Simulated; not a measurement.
Method: DFT PBE, scalar-relativistic, plane waves, PAW. Settings: cutoff 420 eV, Γ-centred meshes spaced at most about 0.3 Å⁻¹, and about 0.25 Å⁻¹ or finer for metals (2π included), Gaussian smearing. No spin polarisation.

These are static total energies at zero pressure.

Compare these two cells of In2Sb3O, each relaxed at this level.

A.

```
In Sb O
1.0
     3.88128    0.00000    0.00000
     0.00000    3.88128    0.00000
     0.00000    0.00000   10.48100
In Sb O
2 3 1
Direct
  0.50000 0.00000 0.88449
  0.00000 0.50000 0.11551
  0.50000 0.50000 0.33408
  0.50000 0.50000 0.66592
  0.00000 0.00000 0.50000
  0.00000 0.00000 0.00000
```

B.

```
In Sb O
1.0
     4.21932    0.00000    0.00000
    -2.10966    3.65404    0.00000
     0.00000    0.00000   10.71505
In Sb O
2 3 1
Direct
  0.33333 0.66667 0.62536
  0.33333 0.66667 0.26649
  0.66667 0.33333 0.41907
  0.66667 0.33333 0.06745
  0.00000 0.00000 0.90526
  0.00000 0.00000 0.71637
```

Question: Which would you expect to be lower, and how large is the difference?

Answer: A is lower, by 44 meV/atom. A has space group P-4m2 (No. 115), 26.3 Å³/atom and no gap on its mesh; B has space group P3m1 (No. 156), 27.5 Å³/atom and no gap. Counting In or Sb atoms around O (for each partner element, those within 1.25 times its shortest distance or 1.15 times the sum of covalent radii, where it is the nearest in units of that sum or under 1.3; a plus sign parts groups by distance over the sum of covalent radii), A has O 4 and B has O 1+3. B holds Sb–Sb nets (shortest 2.99 Å); in A the shortest Sb–Sb distance is 3.25 Å, near bonding range too. The denser one is the lower, and pressure would at first widen the difference. In A, In has 2 O at 2.29 Å and 2 Sb at 3.00 Å; Sb on a site of symmetry 2mm has 2 In at 3.00 Å, 4 Sb at 3.25 Å, 1 Sb at 3.48 Å and 4 Sb at 3.88 Å; O is surrounded by 4 In at 2.29 Å; 1 more site not described. In B, around In on its first site lie 3 O at 2.62 Å and 3 Sb at 3.29 Å; around Sb on its first site lie 3 In at 2.93 Å and 3 In at 3.29 Å; around O lie 1 Sb at 2.02 Å and 3 In at 2.62 Å; 3 more sites not described. Both come from invented guesses.

These runs have no spin–orbit coupling, which can matter for Sb. Cells relaxed within their symmetry can be saddle points.
